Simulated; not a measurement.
Cu Kα1 powder pattern (kinematic, no thermal factors).
```tsv
2θ (°)	relative intensity
24.16	3
26.02	6
30.02	100
30.34	43
38.90	4
42.98	36
43.20	65
49.91	2
50.92	2
53.31	2
53.51	34
57.51	2
62.40	11
63.11	4
65.03	2
70.78	16
70.95	14
71.45	11
73.26	2
74.40	2
78.28	1
78.92	21
79.40	8
```

The pattern is computed from a structure relaxed with DFT PBE, scalar-relativistic, plane waves, PAW. No spin polarisation. Its elements are Cd, Te, Zn.

Q: Give the structure.

A: Zn₃Cd₂Te₅.
Space group I4/mmm (No. 139). a = 4.206 Å, b = 4.206 Å, c = 29.440 Å, α = 90.00°, β = 90.00°, γ = 90.00°
```
atom  site  symmetry       x       y       z
  Zn    4e       4mm  0.5000  0.5000  0.4035
  Zn    2b     4/mmm  0.5000  0.5000  0.0000
  Cd    4e       4mm  0.5000  0.5000  0.1998
  Te    2a     4/mmm  0.0000  0.0000  0.0000
  Te    4e       4mm  0.5000  0.5000  0.0936
  Te    4e       4mm  0.0000  0.0000  0.1942
```

A pattern alone doesn't exclude other cells with like lines; this is the one computed.

The structure comes from a generated guess; another structure or a mixture of phases may lie lower.

Wall times with 10 atoms in the input, where recorded: PBE single point, 8 min; PBE cell relaxation, 13 min. They ran on 4 threads of Intel Xeon at 2.5 GHz (Skylake/Cascade Lake). The times give a sense of scale, and aren't a controlled comparison. The hosts were shared, so the times are rough. The program was a development build.
